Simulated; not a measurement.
SiS2 in the CdCl2 structure, relaxed with r2SCAN+rVV10: 5 runs in a plane-wave code, each a construction of maximally localised Wannier functions. Space group R-3m (No. 166), trigonal; a = 3.282 Å, c = 17.796 Å in the conventional setting, 18.45 Å³ an atom. Around Si lie 6 S at 2.30 Å; around S lie 3 Si at 2.30 Å. No spin polarisation and no zero-point or thermal motion; the cell was built from a prototype and may be hypothetical.

```yaml
crystal:
  lattice:
    - [1.64106, 0.94747, 5.93190]
    - [-1.64106, 0.94747, 5.93190]
    - [0.00000, -1.89493, 5.93190]
  atoms:
    - { symbol: Si, position: [0.00000, 0.00000, 0.00000] }
    - { symbol: S, position: [0.25963, 0.25963, 0.25963] }
    - { symbol: S, position: [0.74037, 0.74037, 0.74037] }
```

Windows count from the top of the filled bands; a dash means that no such window was set (without an outer window there is no disentanglement).

```
functional  SCF mesh  trial orbitals  functions   mesh  window (eV)  frozen (eV)  Ω total (Å²)  Ω invariant (Å²)  largest spread (Å²)  least projectability  interpolation miss of the model's filled bands (eV, to the nearest computed level)
       PBE     8×8×8        S s, S p          8  6×6×6            –            –         10.64              9.48                 1.34                  0.69                                                                               0.066
       PBE     8×8×8        S s, S p          8  4×4×4            –            –          9.82              8.62                 1.24                  0.69                                                                               0.225
       PBE     8×8×8        S s, S p          8  8×8×8            –            –         10.98              9.85                 1.39                  0.69                                                                               0.020
    r2SCAN     8×8×8        S s, S p          8  6×6×6            –            –         10.39              9.24                 1.31                  0.70                                                                               0.061
     HSE06     6×6×6        S s, S p          8  6×6×6            –            –         10.25              9.12                 1.29                  0.71                                                                                   –
```

A dash in the last column means that the miss wasn't evaluated.

For S s, S p with PBE the spread goes 9.82 Å² (4×4×4), 10.64 Å² (6×6×6), 10.98 Å² (8×8×8): finite differences on a coarse mesh understate it.

Timing: 5 timed runs behind this (inputs of 3 atoms) needed 1.4 s to 3 min of wall time each (median 3 s), on 4 threads of Intel Xeon Platinum 8259CL (Skylake/Cascade Lake). Launch command: `dft run input.yaml --threads 4 --pin off --max-ram 3686MiB --backend cpu --events-out ev --progress --plain --runs-dir out`. The hosts were shared, so the times are rough. The program was a development build.
